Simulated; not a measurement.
All numbers below come from DFT PBE, scalar-relativistic, plane waves, PAW. Cutoff 420 eV, Γ-centred meshes of about 0.25 Å⁻¹ or finer for metals and 0.3 Å⁻¹ for insulators (2π included), Gaussian smearing. No spin polarisation.

Temperature and zero-point effects are left out.

Compare these two cells of Hf2ScO2, each relaxed at this level.

A.

Space group P-3m1 (No. 164). a = 3.172 Å, b = 3.172 Å, c = 7.944 Å, α = 90.00°, β = 90.00°, γ = 120.00°
```
atom  site  symmetry       x       y       z
  Hf    2d       3m. 0.6667  0.3333  0.3420
  Sc    1a      -3m. 0.0000  0.0000  0.0000
   O    2d       3m. 0.6667  0.3333  0.8487
```

B.

Space group P6_3/mmc (No. 194). a = 3.189 Å, b = 3.189 Å, c = 15.776 Å, α = 90.00°, β = 90.00°, γ = 120.00°
| atom | site | symmetry | x | y | z |
| --- | --- | --- | --- | --- | --- |
| Hf | 4f | 3m. | 0.6667 | 0.3333 | 0.4226 |
| Sc | 2c | -6m2 | 0.3333 | 0.6667 | 0.2500 |
| O | 4e | 3m. | 0.0000 | 0.0000 | 0.3353 |

Question: Which is lower in energy, and by how much?

Answer: B is lower, by 26 meV/atom. A has space group P-3m1 (No. 164), 13.8 Å³/atom and no gap on its mesh; B has space group P6_3/mmc (No. 194), 13.9 Å³/atom and no gap. In A, Hf has 3 O at 2.38 Å, 9 Hf at 3.11–3.17 Å and 3 Sc at 3.28 Å; around Sc lie 6 O at 2.19 Å, 6 Sc at 3.17 Å and 6 Hf at 3.28 Å; O is surrounded by 3 Sc at 2.19 Å and 3 Hf at 2.38 Å. In B, around Hf lie 3 O at 2.30 Å, 9 Hf at 3.06–3.19 Å and 3 Sc at 3.29 Å; Sc has 6 O at 2.28 Å, 6 Sc at 3.19 Å and 6 Hf at 3.29 Å; O has 3 Sc at 2.28 Å, 3 Hf at 2.30 Å and 1 O at 2.69 Å. Both come from trial cells of a structure search.

For metals, differences of a few meV/atom aren't resolved. Spin–orbit coupling, which can matter for Hf, is left out. In P-3m1 an odd number of electrons in the primitive cell allows no gap without spin; a larger cell or a magnetic state could open one. Trial moments fell under 0.15 μB along the way in P-3m1 and P6_3/mmc; another start might hold them. Cells relaxed within their symmetry can be saddle points.

Wall time of the runs, where recorded: PBE single point (2 runs, 5 to 10 atoms), 15 to 32 s each on one thread; PBE cell relaxation (2 runs, 5 to 10 atoms), 85 s to 3.8 min each on one thread; PBE phonon run, 11 min on 3 threads. They ran on AMD EPYC 7R43 (Zen 3). Launch command of the longest: `dft run input.yaml --threads 3 --pin off --max-ram 7680MiB --backend cpu --events-out ev --progress --plain --runs-dir out`. Each time covers all that its run computed. The hosts were shared with other jobs. The program was a development build.
